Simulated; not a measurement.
Input

```yaml
crystal:
  lattice:
    - [3.3768806601, 0.0, 0.0]
    - [-1.68844033, 2.9244644372, 0.0]
    - [0.0, 0.0, 10.9791666276]
  atoms:
    - { symbol: Zr, position: [0.0, 1.0, 0.0] }
    - { symbol: Zr, position: [0.0, 1.0, 0.5] }
    - { symbol: Zr, position: [0.3333333333, 0.6666666667, 0.25] }
    - { symbol: Zr, position: [0.6666666667, 0.3333333333, 0.75] }
hamiltonian:
  xc: blyp
  pseudopotentials:
    kind: paw
    paw:
      Zr: "pseudopotentials/Zr.paw"
basis:
  ecutwfc: 420
  fft_grid_basis: typed
kpoints:
  mp_grid: { grid: [13, 13, 4], shift: [0, 0, 0] }
magnetization:
  spin_polarized: false
scf:
  occupations: { method: fermi_dirac, width: 0.1 }
  lower_state_search: "off"
output:
  stress: true
  write_density: true
  write_potential: true
  elf: true
  volumetric_format: npy
```

Terminal output

```
Engine: dft, aarch64-unknown-linux-gnu
Pseudopotentials: kind: paw
Pseudopotential: Zr, paw, valence charge 12, recommended cutoff 420 eV (normal) 
Functional definition: BLYP
  parameter beta = 0.0042
  parameter a = 0.04918
  parameter b = 0.132
  parameter c = 0.2533
  parameter d = 0.349
  exchange = b88_x(beta = beta)
  correlation = lyp_c(a = a, b = b, c = c, d = d)
Crystal: 4 atoms, lattice volume = 108.426 Å³
Basis set: ecut = 420 eV, 2137 PW (Γ), exchange–correlation on 48×48×150 points (8 copies of the dense FFT grid, shifted against one another)
Bands: 29, of which v1, the nominal top of the filled ones, is band 24 counted from 1 (23 counted from 0)
Symmetry: 24 space group operations
Space group: P63/mmc (ITA 194), of the structure as read, at distance tolerance 4.8e-5 Å
k-points: 63 of 676
Non-local potential: Zr, projectors of the file, l = 0: 3, l = 1: 2, l = 2: 2, l = 3: 2
PAW form: soft (Blöchl's): semilocal exchange-correlation on the pseudo side does not see the compensation charge
PAW frozen core: Zr, regenerated for the run's functional, and the local potential with it (the file was generated under x = pbe(κ = 0.804, μ = 0.2195149727645171), c = pbe(β = 0.06672455060314922))
PAW one-centre angular grid: Zr, 590 points (default); XC on 64 Gauss nodes
Initial density: superposition of atomic densities (neutral atoms: chi_scale 0, normalization atom), corrected by the library's trained network
Initial wavefunctions: pseudopotential atomic-orbital guess
Functional: x = b88, c = lyp
SCF iter   1: F=—  HF=-16785.615002 eV  |F-HF|=—  |Δ(HF+E_count)|=         —  Δρ=7.29e-3  dr2=8.30e-2  ethr=1.77e-3  ⟨swp⟩=4.0  Hψ=6844  notcnv=0
SCF iter   2: F=—  HF=-16785.598652 eV  |F-HF|=—  |Δ(HF+E_count)|=   1.63e-2  Δρ=4.30e-3  dr2=2.99e-2  ethr=1.73e-4  ⟨swp⟩=1.5  Hψ=2960  notcnv=0
SCF iter   3: F=—  HF=-16785.593122 eV  |F-HF|=—  |Δ(HF+E_count)|=   5.53e-3  Δρ=8.50e-4  dr2=6.31e-4  ethr=6.23e-5  ⟨swp⟩=2.7  Hψ=3298  notcnv=0
SCF iter   4: F=—  HF=-16785.593211 eV  |F-HF|=—  |Δ(HF+E_count)|=   8.97e-5  Δρ=1.78e-4  dr2=4.12e-5  ethr=1.31e-6  ⟨swp⟩=2.2  Hψ=2984  notcnv=0
SCF iter   5: F=—  HF=-16785.593216 eV  |F-HF|=—  |Δ(HF+E_count)|=   4.31e-6  Δρ=4.56e-5  dr2=2.66e-6  ethr=8.59e-8  ⟨swp⟩=3.0  Hψ=3563  notcnv=0
SCF iter   6: F=—  HF=-16785.593217 eV  |F-HF|=—  |Δ(HF+E_count)|=   1.52e-6  Δρ=1.35e-5  dr2=2.12e-7  ethr=5.53e-9  ⟨swp⟩=2.0  Hψ=2338  notcnv=0
SCF iter   7: F=-16785.593217 eV  HF=-16785.593217 eV  |F-HF|=5.65e-9  |Δ(HF+E_count)|=   1.26e-7  Δρ=2.96e-6  dr2=1.13e-8  ethr=2.08e-10  ⟨swp⟩=7.2  Hψ=11135  notcnv=0
SCF 1 converged in 7 iterations: F = -16785.593217 eV  dr2 = 1.13e-8
SCF converged after 7 iterations
Free energy (F): -16785.593217 eV
Harris-Foulkes:  -16785.593217 eV  (|F-HF|=5.65e-9)
Internal energy: -16785.349152 eV  (E = F + TS)
E sigma→0 (E₀):  -16785.471185 eV
Entropy (-TS):   -0.244065 eV (-61.016 meV/atom)
Fermi energy:    12.094102 eV
--- Per-component energies (eV) ---
  E_band       = -484.143817
  E_kinetic    = 1318.283193
  E_local      = -2799.927224  (includes V_loc(G=0)·N_el)
  E_nonlocal   = 322.524790
  E_hartree    = 868.343357
  E_xc         = -629.387053
  E_vxc        = -740.830123  (∫ρ·V_xc dr)
  E_paw        = -11878.170837  (= ΣΔE_a)
  E_vpaw       = -320.882084  (= ΣTr[D̂ρ^β])
  E_aug_tail   = 0.000107  (compensation charges beyond the density's cutoff)
  E_ewald      = -3987.339076
  E_core_change = 0.323591  (= ΣΔE_core)
  E_smearing   = -0.244065  (= −TS)
  E_closure    = 0.000000  (closes the sum)
  Σ components = -16785.593217   (vs F -16785.593217, Δ=0.00e0)
--- Stress (GPa, compression-positive) ---
       -7.749546       0.000000       0.000000
        0.000000      -7.749546       0.000000
        0.000000       0.000000      -8.267601
  P = ⅓ Tr σ = -7.9222 GPa (-79.222 kbar)
--- Band table (eV; the first three rows and the last of 63) ---
  k-point 0: bands = ["-37.0266", "-36.9933", "-36.9859", "-36.9523", "-15.2961", "-15.0264", "-14.9986", "-14.7869", "-14.7869", "-14.7594", "-14.7594", "-14.7303", "-14.7303", "-14.7156", "-14.7025", "-14.7025", "6.9452", "8.3936", "8.4353", "9.5142", "12.1183", "12.1474", "12.7883", "12.7883", "12.8667", "12.8667", "12.9137", "12.9383", "13.1673"]
  k-point 1: bands = ["-37.0238", "-37.0042", "-36.9749", "-36.9551", "-15.2750", "-15.1232", "-14.8998", "-14.7841", "-14.7841", "-14.7659", "-14.7659", "-14.7386", "-14.7238", "-14.7238", "-14.7054", "-14.7054", "7.0529", "7.8429", "8.9532", "9.4760", "12.1078", "12.3428", "12.7405", "12.8258", "12.8258", "12.8303", "12.9050", "12.9050", "13.1100"]
  k-point 2: bands = ["-37.0159", "-37.0159", "-36.9631", "-36.9631", "-15.2145", "-15.2145", "-14.8038", "-14.8038", "-14.7763", "-14.7763", "-14.7763", "-14.7763", "-14.7132", "-14.7132", "-14.7132", "-14.7132", "7.3647", "7.3647", "9.3162", "9.3162", "12.3523", "12.3523", "12.6114", "12.6114", "12.9145", "12.9145", "12.9145", "12.9145", "13.0968"]
  k-point 62: bands = ["-36.9412", "-36.9412", "-36.9324", "-36.9324", "-15.1546", "-15.1546", "-15.1354", "-15.1354", "-15.0371", "-15.0371", "-15.0060", "-15.0060", "-14.8835", "-14.8835", "-14.8369", "-14.8369", "10.7156", "10.7156", "10.8242", "10.8242", "11.2002", "11.2002", "11.2471", "11.2471", "12.1932", "12.1932", "12.2142", "12.2142", "13.7303"]
```

Command:

```sh
dft run input.yaml --threads 2 --pin off --max-ram 5120MiB --backend cpu --events-out ev --progress --plain --runs-dir out
```

On 2 threads of Arm Neoverse V1 (shared host) this took about 7 s of wall time and 14 s of CPU time.
